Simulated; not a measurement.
A 12-atom cell of Ti₃SnO₈ built on tetragonal HfO2 (relaxed group Pmm2) (it has left that coordination) was relaxed with 3 functionals, cell and atoms free, the symmetry of the start kept (meshes: PBE 8×4×6, r2SCAN 8×4×4, PBEsol 8×4×4). These are computed values for a spin-unpolarised cell that may be hypothetical; none is a measurement.

The PBE result:
```
Ti O Sn
1.0
     3.08550    0.00000    0.00000
     0.00000    7.59616    0.00000
     0.00000    0.00000    6.57540
Ti O Sn
3 8 1
Direct
  0.50000 0.24668 0.42586
  0.00000 0.00000 0.08457
  0.50000 0.75332 0.42586
  0.50000 0.00000 0.33998
  0.00000 0.24163 0.18125
  0.00000 0.25066 0.57652
  0.50000 0.00000 0.93343
  0.50000 0.50000 0.32199
  0.00000 0.75837 0.18125
  0.00000 0.74934 0.57652
  0.50000 0.50000 0.88409
  0.00000 0.50000 0.06868
```

The symmetry is Pmm2 (No. 25, orthorhombic); conventional cell a = 3.086 Å, b = 7.596 Å, c = 6.575 Å, 12.84 Å³ an atom. Ti has 6 O at 1.83–2.23 Å; Ti has 6 O at 1.84–2.28 Å; O has 4 Ti at 1.96–2.28 Å; O has 3 Ti at 1.94–2.23 Å and 1 Sn at 2.10 Å; O has 2 Ti at 1.83 Å; O has 2 Ti at 1.84 Å; Sn has 6 O at 1.96–2.27 Å; O has 2 Ti at 2.04 Å and 2 Sn at 2.27 Å (further sites aren't listed).

(1) What lattice does PBEsol give?

(2) How does the cell change with r2SCAN?

(3) Held at the r2SCAN cell, what mean stress does PBE find, and does its sign point to its own minimum?

## Answers

(1) a = 3.099 Å, b = 7.472 Å, c = 5.732 Å; the volume differs by -13.9 % from PBE's. Ti has 6 O at 1.82–2.22 Å; Ti has 6 O at 1.83–2.25 Å; O has 4 Ti at 1.95–2.25 Å (further sites aren't listed).

(2) a = 3.107 Å, b = 7.478 Å, c = 5.761 Å; the volume differs by -13.1 % from PBE's. Around Ti lie 6 O at 1.82–2.23 Å; around Ti lie 6 O at 1.83–2.26 Å; around O lie 4 Ti at 1.95–2.26 Å (further sites aren't listed).

(3) Yes. PBE +5.72 GPa, and its relaxed volume is +15.1 % from r2SCAN's. Compression counts positive, so a positive stress asks for a larger cell.

Wall-clock times with 12 atoms in the input: PBE band structure, 17 s; r2SCAN relaxation, 31 s; PBEsol relaxation, 60 s; PBE relaxation, 2.8 min. They ran on one NVIDIA H100 GPU, with 2 threads of AMD EPYC 7R13 (Zen 3). This isn't a like-for-like benchmark. The hosts were shared with other jobs. The program was a development build.
